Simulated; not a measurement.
## Structure optimisation: nickel, diamond

Method: DFT, PBE, plane waves (420 eV) with PAW, scalar-relativistic.

k-point mesh 11×11×11, Fermi-Dirac smearing 0.05 eV, starting moments 0.80, -0.80 μB. Cell and atoms relax.

Starting structure:

```yaml
crystal:
  lattice:
    - [0.00000, 2.45346, 2.45346]
    - [2.45346, 0.00000, 2.45346]
    - [2.45346, 2.45346, 0.00000]
  atoms:
    - { symbol: Ni, position: [0.12500, 0.12500, 0.12500] }
    - { symbol: Ni, position: [0.87500, 0.87500, 0.87500] }
```

The pressure at the start is 14.0 GPa. By how much does the volume change?

From 14.77 to 16.58 Å³ per atom, 12.3 %. The final cell has a = 5.100 Å.

How much energy does the relaxation gain?

70.7 meV per atom.

Path of the relaxation (the plane waves are chosen anew near the end, which can shift the energy a little):

| step | E − E(final) (meV/atom) | V (Å³/atom) | P (GPa) | max force (eV/Å) |
| --- | --- | --- | --- | --- |
| 0 | 70.68 | 14.769 | 13.96 | 0.000 |
| 1 | 15.90 | 15.681 | 5.83 | 0.000 |
| 2 | 1.28 | 16.409 | 0.92 | 0.000 |
| 3 | 0.89 | 16.554 | 0.08 | 0.000 |
| 4 | 0.89 | 16.567 | 0.00 | 0.000 |
| 5 | 0.01 | 16.567 | 0.09 | 0.000 |
| 6 | 0.01 | 16.584 | 0.00 | 0.000 |
| 7 | 0.00 | 16.584 | 0.00 | 0.000 |

Which magnetic state does it end in?

ferromagnetic, net 0.81 μB per atom; moments -0.85 ×2 μB.

Cost: the PBE relaxation behind this (2 atoms in its input) needed 1.9 min of wall time on one thread (processor not recorded). The program was a development build.
